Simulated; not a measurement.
The cell below belongs to a search over invented structures; it isn't taken from experiment.

Input and command of a plane-wave DFT calculation:

```yaml
crystal:
  lattice:
    - [2.00954264, -2.81422361, 0.0]
    - [2.00954264, 2.81422361, 0.0]
    - [0.0, 0.0, 11.50093724]
  atoms:
    - { symbol: Tb, position: [0.0, 0.0, 0.0] }
    - { symbol: Br, position: [0.5, 0.5, 0.74670601] }
    - { symbol: Br, position: [0.0, 0.0, 0.5] }
    - { symbol: Br, position: [0.5, 0.5, 0.25329399] }
basis:
  ecutwfc: 690
kpoints:
  mp_grid: { grid: [6, 6, 2] }
hamiltonian:
  xc: pbe
  pseudopotentials:
    kind: paw
    paw: { Tb: "pseudopotentials/pbe/nc/lanthanide_3plus/Tb.nc.paw" }
scf:
  occupations: { method: gaussian, width: 0.1 }
  lower_state_search: "off"
output:
  forces: true
  stress: true
  eigenvalues: true
relax:
  adjacent_minimum: "off"
  f_tol: 0.04
  max_steps: 70
  cell: { stress_tol: 0.4 }
```

```bash
dft run input.yaml --threads 1 --pin off --max-ram 2560MiB --backend cpu --events-out ev --progress --plain --runs-dir out
```

Processor: Arm Neoverse N1, 1 thread, on a host shared with other jobs.

**Question.** How long does it run, and how much memory does it take?

**Answer.** About 5.2 min, peak memory 0.45 GiB. It solves 20 bands at 26 k points (after reduction by symmetry) with about 4321 plane waves (on the last cell), in 140 SCF iterations over 19 ionic steps.

With its 4f electrons in the core of a norm-conserving potential, the lanthanide is trivalent by construction, without f bands, f moments or other valences.
